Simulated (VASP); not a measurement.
# A VASP 6.6.1 single-point calculation on YN

INCAR

```
ISMEAR = -1
IBRION = -1
NSW = 0
GGA = PE
PREC = Accurate
LREAL = .FALSE.
LDAUTYPE = 2
LDAU = .TRUE.
LASPH = .TRUE.
LDAUL = 2 -1
NELM = 120
ISIF = 2
LDAUJ = 0 0
NBANDS = 15
LMAXMIX = 4
LWAVE = .FALSE.
SIGMA = 0.02
ENCUT = 520
LCHARG = .FALSE.
EDIFF = 1E-7
ISYM = -1
LDAUU = 8.0 0
```

KPOINTS

```
KPOINTS created by Atomic Simulation Environment
0
Gamma
4 4 4
0 0 0
```

POSCAR

```
Y  N
 1.0000000000000000
     0.0240291334000000    2.4475967945999999    2.4475967945999999
     2.4475967945999999    0.0240291334000000    2.4475967945999999
     2.4475967945999999    2.4475967945999999    0.0240291334000000
 Y   N
   1   1
Cartesian
  0.0000000000000000  0.0000000000000000  0.0000000000000000
  2.4596113612999999  2.4596113612999999  2.4596113612999999
```

The recommended PBE PAW datasets give the neutral cell 16 valence electrons.

Command

```
mpirun -np 1 vasp_std
```

OSZICAR

```
N       E                     dE             d eps       ncg     rms          rms(c)
DAV:   1     0.564744087628E+02    0.56474E+02   -0.83573E+03  1928   0.107E+03
DAV:   2    -0.166852484395E+02   -0.73160E+02   -0.67412E+02  2662   0.231E+02
DAV:   3    -0.197333055114E+02   -0.30481E+01   -0.30306E+01  2383   0.399E+01
DAV:   4    -0.197895717499E+02   -0.56266E-01   -0.56240E-01  2260   0.532E+00
DAV:   5    -0.197908032225E+02   -0.12315E-02   -0.12315E-02  2363   0.600E-01    0.316E+01
DAV:   6    -0.149017434897E+02    0.48891E+01   -0.11557E+01  2158   0.273E+01    0.385E+01
DAV:   7    -0.148552550682E+02    0.46488E-01   -0.60819E-01  2330   0.588E+00    0.296E+01
DAV:   8    -0.148686463481E+02   -0.13391E-01   -0.49099E-01  2599   0.574E+00    0.134E+01
DAV:   9    -0.148354910723E+02    0.33155E-01   -0.11753E-01  2267   0.264E+00    0.214E+00
DAV:  10    -0.148358750587E+02   -0.38399E-03   -0.18449E-03  2417   0.423E-01    0.130E+00
DAV:  11    -0.148361224110E+02   -0.24735E-03   -0.10720E-03  1962   0.302E-01    0.265E-01
DAV:  12    -0.148361182030E+02    0.42080E-05   -0.11564E-05  2512   0.284E-02    0.145E-01
DAV:  13    -0.148361158886E+02    0.23143E-05   -0.55215E-06  2529   0.161E-02    0.125E-02
DAV:  14    -0.148361160470E+02   -0.15836E-06   -0.97471E-08  1839   0.295E-03    0.266E-03
DAV:  15    -0.148361160027E+02    0.44298E-07   -0.25555E-08  1163   0.153E-03
   1 F= -.14836116E+02 E0= -.14836116E+02  d E =-.108216E-10
```

From OUTCAR

```
k-points           NKPTS =     64   k-points in BZ     NKDIM =     64   number of bands    NBANDS=     15

   NELECT =      16.0000    total number of electrons

   dimension x,y,z NGX =    28 NGY =   28 NGZ =   28
   dimension x,y,z NGXF=    56 NGYF=   56 NGZF=   56

  energy-cutoff  :      520.00
  volume of cell :       28.89
      direct lattice vectors                 reciprocal lattice vectors
     0.024029133  2.447596795  2.447596795    -0.207315182  0.205299665  0.205299665
     2.447596795  0.024029133  2.447596795     0.205299665 -0.207315182  0.205299665
     2.447596795  2.447596795  0.024029133     0.205299665  0.205299665 -0.207315182

 k-points in reciprocal lattice and weights: KPOINTS created by Atomic Simulation Env
   0.00000000  0.00000000  0.00000000       0.016
   0.25000000  0.00000000  0.00000000       0.016
   0.50000000  0.00000000  0.00000000       0.016
  -0.25000000  0.00000000 -0.00000000       0.016
   0.00000000  0.25000000  0.00000000       0.016
   0.25000000  0.25000000 -0.00000000       0.016
   0.50000000  0.25000000  0.00000000       0.016
  -0.25000000  0.25000000  0.00000000       0.016
   ...

 E-fermi :   5.4175

 k-point     1 :       0.0000    0.0000    0.0000
  band No.  band energies     occupation
      1     -37.1117      2.00000
      2     -16.6970      2.00000
      3     -16.6938      2.00000
      4     -16.6938      2.00000
      5      -8.0802      2.00000
      6       4.9078      2.00000
      7       4.9835      2.00000
      8       4.9835      2.00000
      9       8.6651      0.00000
     10       9.7921      0.00000
     11       9.9806      0.00000
     12       9.9806      0.00000
     13      11.6785      0.00000
     14      11.6785      0.00000
     15      15.0110      0.00000

 k-point     2 :       0.2500    0.0000    0.0000
  band No.  band energies     occupation
      1     -37.0514      2.00000
      2     -17.2686      2.00000
      3     -16.7416      2.00000
      4     -16.7373      2.00000
      5      -7.1585      2.00000
      6       2.5807      2.00000
      7       3.9350      2.00000
      8       4.0264      2.00000
      9       9.5113      0.00000
     10      11.0931      0.00000
     11      11.3076      0.00000
     12      11.4571      0.00000
     13      13.8070      0.00000
     14      13.8098      0.00000
     15      18.8212      0.00000

 k-point     3 :       0.5000    0.0000    0.0000
  band No.  band energies     occupation
      1     -36.9901      2.00000
      2     -17.7739      2.00000
      3     -16.7892      2.00000
      4     -16.7778      2.00000
      5      -6.2113      2.00000
      6       0.9323      2.00000
      7       3.2294      2.00000
      8       3.3356      2.00000
      9      10.9951      0.00000
     10      11.9269      0.00000
     11      13.3743      0.00000
     12      13.5607      0.00000
     13      16.6617      0.00000
     14      16.6842      0.00000
     15      17.8620      0.00000

 ...

  Total        5.2700012      5.2700013      5.2700014     -0.2301218     -0.2301217     -0.2301220
  in kB      292.2230793    292.2230855    292.2230930    -12.7603193    -12.7603166    -12.7603288
  external PRESSURE =     292.2230859 kB  Pullay stress =       0.0000000 kB

 POSITION                                       TOTAL-FORCE (eV/Angst)
 -----------------------------------------------------------------------------------
      0.00000      0.00000      0.00000        -0.000000      0.000000      0.000000
      2.45961      2.45961      2.45961         0.000000     -0.000000     -0.000000
 -----------------------------------------------------------------------------------
    total drift:                                0.000000     -0.000000     -0.000000

  FREE ENERGIE OF THE ION-ELECTRON SYSTEM (eV)
  ---------------------------------------------------
  free  energy   TOTEN  =       -14.8361160027 eV

  energy  without entropy=      -14.8361160027  energy(sigma->0) =      -14.83611600
```

It converged. Results: gap between bands v and c on the k mesh 1.50 eV; least direct gap on the k mesh 1.96 eV; pressure 29.2 GPa. Band v is the last that the valence electrons fill when counted band by band, and c is the next.

On sound settings PBE gives a gap of 0.15 eV on its mesh and a pressure of 3.4 GPa for the intended cell.

The run took about 34 s on one core of a shared host (Intel Xeon Platinum 8488C) and held 0.19 GiB at most.
